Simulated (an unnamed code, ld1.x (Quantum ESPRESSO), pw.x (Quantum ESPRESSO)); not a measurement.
## From atom to crystal: RRKJ potential for arsenic (As)

ld1.x (Quantum ESPRESSO) 7.5 input, shortened:

```
&input
   title='As', zed=33., rel=1, dft='PBE', iswitch=3,
   config='[Ar] 3d10 4s2 4p3 4d-2'
 /
 &inputp
   pseudotype=2, tm=.false., rho0=0.005, lloc=-1, rcloc=1.50,
   nlcc=.false.
 /
3
4S  1  0   2.00   0.00  1.60  1.60  0.0
4P  2  1   3.00   0.00  1.45  1.45  0.0
4D  3  2  -2.00   0.50  1.70  1.70  0.0
 &test
   configts(1)='4s2 4p3'
 /
```

Crystal test: diamond As in pw.x 7.5, no spin, 8³ k-points, Fermi–Dirac smearing 0.01 Ry, cutoffs 75/300 Ry. The reference is all-electron LAPW (unnamed code) with the same functional, mesh and smearing; V0 and B0 come from Birch–Murnaghan fits to the pressures at five volumes. Errors are pseudo minus all-electron; Δ is the rms difference of the E(V) curves that follow from these fits, minima aligned, over ±6 % about the mean V0. Mesh and smearing are coarse, so the numbers serve the comparison and aren't converged zero-temperature values; the lattice is a test structure that the element need not adopt.

| V (Å³/atom) | P all-electron (GPa) | P pseudo (GPa) |
| --- | --- | --- |
| 27.211 | 2.62 | 2.09 |
| 27.927 | 1.24 | 0.74 |
| 28.643 | 0.02 | -0.45 |
| 29.359 | -1.07 | -1.52 |
| 30.075 | -2.04 | -2.46 |

All-electron: a0 = 6.120 Å (V0 = 28.65 Å³/atom), B0 = 46.1 GPa.

Pseudopotential: mean pressure error (GPa): -0.47; a0 (Å): 6.099; a0 error (%): -0.34; B0 error (%): +1.5; Δ (meV/atom): 3.0.

Question: At the middle volume, how do free energy and pressure move when the wave cutoff is lowered (ecutrho kept at four times it)?

Answer:

```csv
cutoff (Ry),shift of F (meV/atom),shift of P (GPa)
34,+323.6,-1.81
45,+106.8,-2.15
60,+8.5,-0.36
```

The run at the middle volume (29 k-points, 7 iterations) took about 22 s on one core of a shared host (Neoverse-V1, 32 threads, 124 GiB, load 9).
